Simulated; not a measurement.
Computed with an electronic-structure code, DFT PBE, scalar-relativistic, plane waves, PAW. Settings: cutoff 420 eV, Γ-centred meshes spaced at most about 0.3 Å⁻¹ (2π included), Gaussian smearing. No spin polarisation in the final relaxations.

All energies are static (0 K, no zero-point motion).

Compare these two cells of Sb2O5, each relaxed at this level.

A.

```cif
data_structure
_symmetry_space_group_name_H-M 'I-42m'
_symmetry_Int_Tables_number 121
_cell_length_a 4.9177
_cell_length_b 4.9177
_cell_length_c 9.6377
_cell_angle_alpha 90.000
_cell_angle_beta 90.000
_cell_angle_gamma 90.000
_cell_volume 233.08
loop_
_atom_site_label
_atom_site_type_symbol
_atom_site_symmetry_multiplicity
_atom_site_Wyckoff_symbol
_atom_site_fract_x
_atom_site_fract_y
_atom_site_fract_z
_atom_site_occupancy
Sb1 Sb 4 e 0.00000 0.00000 0.30143 1
O1 O 8 i 0.28475 0.71525 0.32431 1
O2 O 2 b 0.50000 0.50000 0.00000 1
```

B.

```cif
data_structure
_symmetry_space_group_name_H-M 'C2'
_symmetry_Int_Tables_number 5
_cell_length_a 9.5298
_cell_length_b 4.8939
_cell_length_c 4.9450
_cell_angle_alpha 90.000
_cell_angle_beta 110.323
_cell_angle_gamma 90.000
_cell_volume 216.27
loop_
_atom_site_label
_atom_site_type_symbol
_atom_site_symmetry_multiplicity
_atom_site_Wyckoff_symbol
_atom_site_fract_x
_atom_site_fract_y
_atom_site_fract_z
_atom_site_occupancy
Sb1 Sb 4 c 0.19920 0.50603 0.20559 1
O1 O 4 c 0.15650 0.78162 0.88505 1
O2 O 4 c 0.31403 0.78031 0.46952 1
O3 O 2 a 0.00000 0.36400 0.00000 1
```

Question: Which is lower in energy, and by how much?

Answer: B is lower, by 16 meV/atom. A has space group I-42m (No. 121), 16.6 Å³/atom and a gap of 1.15 eV on its mesh; B has space group C2 (No. 5), 15.4 Å³/atom and a gap of 1.10 eV. Counting O atoms around Sb (those within 1.25 times the shortest such distance or 1.15 times the sum of covalent radii), A and B both have Sb 5. The denser one is the lower, and pressure would at first widen the difference. Both come from invented guesses. The part of the Crystallography Open Database at hand lists Sb2O5 in space groups No. 15, 227; no cell shown has one of them.

Spin–orbit coupling, which can matter for Sb, is left out. Kohn–Sham gaps at this level usually fall short of measured ones. The missing spin–orbit coupling can work the other way here. Cells relaxed within their symmetry can be saddle points. The C2 cell of Sb2O5 came from shaking the I-42m one.

The 16 meV/atom gained in going from A to B probably comes mainly from bending an oxygen bridge, since Sb keeps five oxygen neighbours. In A, symmetry holds the Sb–O2–Sb link straight. In B, the corresponding bridge through O3 is clearly bent, which draws the linked Sb–O slabs together and accounts for much of the drop from 16.6 to 15.4 Å³/atom. Bending is natural for a two-coordinate oxide ion with partly covalent bonds, as it lets the oxygen 2p orbitals mix more favourably with the Sb orbitals.

The similar gaps fit this picture: in Sb(V) oxides the valence edge is mainly O 2p and the conduction edge is Sb 5s–O 2p antibonding, and neither the oxidation state nor the coordination number changes.

Sb(V) in oxides normally prefers octahedral coordination, however, so both cells look under-coordinated. The result therefore supports a preference for the bent bridge within this five-coordinate framework, but does not identify B as the ground state of Sb2O5.

Cost: of two of the runs behind this (PBE cell relaxation; inputs of 7 atoms), the shorter took 63 s of wall time and the longer 2.6 min, on one thread of Arm Neoverse V1. Launch command: `dft run input.yaml --threads 1 --pin off --max-ram 2560MiB --backend cpu --events-out ev --progress --plain --runs-dir out`. The hosts were shared, so the times are rough. The program was a development build.
